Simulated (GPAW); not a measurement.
**VAs: single point with SCAN**

The system is VAs.

```
CELL_PARAMETERS angstrom
3.06811 0.00000 0.00000
0.00000 3.06811 0.00000
0.00000 0.00000 3.06811
ATOMIC_POSITIONS crystal
V 0.00000 0.00000 0.00000
As 0.50000 0.50000 0.50000
```

The cell was built by a generator and needn't be a form met in nature.

| Quantity | Value |
| --- | --- |
| Program | GPAW 26.7.0 |
| Task | single point |
| Functional | SCAN |
| Potentials or basis | GPAW PAW data sets (gpaw-data 1.2.1) |
| Cutoff | 600 eV |
| Basis | pw |
| k mesh | 9 × 9 × 9 |
| Occupations | fermi-dirac, width 0.05 eV |
| Spin | collinear spin, ferromagnetic start |
| Starting moments | [2.0, 0.0] μB |
| Maxiter | 150 |

```json
{
  "Pressure": "-4.6 GPa",
  "Band gap on the k mesh": "none (metal or under the smearing width)",
  "Net moment": "0.30 μB per cell",
  "Site moments": "V +0.30; As -0.04 μB"
}
```

Levels at points of the mesh, in eV from the Fermi level:
Spin up:
| k point | band 6 | band 7 | band 8 | band 9 | band 10 | band 11 | band 12 | band 13 |
| --- | --- | --- | --- | --- | --- | --- | --- | --- |
| (0.00, 0.00, 0.00) | -2.34 | -2.34 | 0.88 | 0.88 | 0.88 | 0.89 | 0.89 | 0.89 |
Spin down:
```csv
k point,band 5,band 6,band 7,band 8,band 9,band 10,band 11,band 12,band 13,band 14
"(0.00, 0.00, 0.00)",-14.97,-2.10,-2.10,0.78,0.78,0.78,1.34,1.34,1.34,6.67
```

It took 6 min on 1 thread of Intel(R) Xeon(R) Processor @ 2.50GHz (Skylake/Cascade Lake), with other jobs on the host, peak memory 0.27 GiB.

Caveat: the PAW data sets were made with another functional, which shifts forces and pressure a little.
